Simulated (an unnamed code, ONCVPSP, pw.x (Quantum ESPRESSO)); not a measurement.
## copper: does the ONCV potential hold in the solid?

ONCVPSP 4.0.1.1 (patched build) input, shortened (lines: element, Z, core and valence counts, functional; n l f; lmax; l rc ep ncon nbas qcut; lloc lpopt rc5 dvloc0; l nproj debl; icmod fcfact rcfact), PBE, scalar-relativistic:

```
  Cu 29.00    3    4        4      upf
    1    0    2.00
    2    0    2.00
    2    1    6.00
    3    0    2.00
    3    1    6.00
    3    2   10.00
    4    0    1.00
    2
    0    1.25    0.00    4    9   11.90
    1    0.90    0.00    3    8   12.90
    2    1.35    0.00    5    9   11.40
    4    2    0.80    0.00
    0    2    1.80
    1    2    3.70
    2    1    1.40
    2    0.55    0.75
```

Atomic tests: cutoffs needed: 57 Ha and 65 Ha (the cutoffs (Ha) at which the residual kinetic energy of the hardest occupied pseudo-wave falls to 1 and 0.1 mHa per electron); ghost test: no bound ghost flagged; no localised positive-energy state flagged; configuration tests: 1 of 4 tests not solved or not reliable.

Crystal test: bcc Cu in pw.x 7.5, no spin, 16³ k-points, Fermi–Dirac smearing 0.01 Ry, cutoffs 155/620 Ry. The reference is all-electron LAPW (unnamed code) with the same functional, mesh and smearing; V0 and B0 come from Birch–Murnaghan fits to the pressures at five volumes. Errors are pseudo minus all-electron; Δ is the rms difference of the E(V) curves that follow from these fits, minima aligned, over ±6 % about the mean V0. Mesh and smearing are coarse, so the numbers serve the comparison and aren't converged zero-temperature values; the lattice is a test structure that the element need not adopt.

All-electron: a0 = 2.885 Å (V0 = 12.01 Å³/atom), B0 = 138.4 GPa.

Question: How far does the potential miss the all-electron equation of state?

Answer: mean pressure error (GPa): -3.19; a0 (Å): 2.868; a0 error (%): -0.61; B0 error (%): +40.6; Δ (meV/atom): 7.9. This is a poor potential for the solid. Atomic configuration tests: 1 of 4 tests not solved or not reliable.

```tsv
V (Å³/atom)	P all-electron (GPa)	P pseudo (GPa)
11.418	7.97	6.88
11.719	3.63	1.25
12.019	-0.10	-3.52
12.319	-3.30	-7.50
12.620	-6.04	-10.88
```

Question: At the middle volume, how do free energy and pressure move when the wave cutoff is lowered (ecutrho kept at four times it)?

Answer:

```tsv
cutoff (Ry)	shift of F (meV/atom)	shift of P (GPa)
70	+32613.3	-1699.09
93	+3273.6	-278.81
124	+14.6	-5.13
```

The run at the middle volume (145 k-points, 9 iterations) took about 81 s on one core of a shared host (Intel(R) Xeon(R) Platinum 8375C CPU @ 2.90GHz, 96 threads, 744 GiB, load 50).
